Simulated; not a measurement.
Level of theory: DFT PBE, scalar-relativistic, plane waves, PAW. Settings of the last relaxation (10-atom cell): 420 eV, 16×16×16 k points, Gaussian smearing of 0.10 eV, no spin polarisation.

Formation energies are uncorrected and count from the elements' standard states at the same level.

Question: Propose a candidate for a tetragonal metal that holds Cd and 2 more elements, with a formation energy near −0.47 eV/atom and about 14 Å³ per atom, in a cell of 10 atoms.

Answer: Cd₂Hg₃O₅, space group I4/mmm (No. 139). Cd is surrounded by 6 O at 2.37–2.42 Å; around Hg on a site of symmetry 4mm lie 6 O at 2.40–2.58 Å; around Hg on a site of symmetry 4/mmm lie 4 O at 2.40 Å and 2 O at 2.62 Å; around O on a site of symmetry 4/mmm lie 4 Hg at 2.40 Å and 2 Hg at 2.58 Å; 2 more sites not described.

```xyz
10
Lattice="-1.6994 1.6994 12.4769 1.6994 -1.6994 12.4769 1.6994 1.6994 -12.4769" Properties=species:S:1:pos:R:3 pbc="T T T"
Cd    0.0000    0.0000   17.5175
Cd    0.0000    0.0000    7.4363
Hg    0.0000    0.0000   22.3770
Hg    0.0000    0.0000   12.4769
Hg    0.0000    0.0000    2.5768
O     0.0000    0.0000    0.0000
O     0.0000    0.0000   15.0939
O     0.0000    0.0000    5.0699
O     0.0000    0.0000   19.8839
O     0.0000    0.0000    9.8599
```

* Volume per atom: 14.41 Å³
* Density: 10.45 g/cm³
* Energy over the elements: −0.47 eV/atom
* Gap on the 16×16×16 mesh of the 10-atom cell: 0 eV (a metal)

The cell was found from a structure generator's guess, not taken from experiment. The answer needn't be unique; the calculation gave this one.

Spin–orbit coupling, which can matter for Hg, is left out. A structure relaxed within its symmetry needn't be a true minimum.

Wall times with 10 atoms in the input, where recorded: PBE single point, 4.6 s; PBE cell relaxation (2 runs), 42 s to 3.5 min each. They ran on 4 threads of Arm Neoverse V2. Launch command: `dft run input.yaml --threads 4 --pin off --max-ram 8192MiB --backend cpu --events-out ev --progress --plain --runs-dir out`. The times give a sense of scale, and aren't a controlled comparison. The hosts were shared with other jobs. The program was a development build.
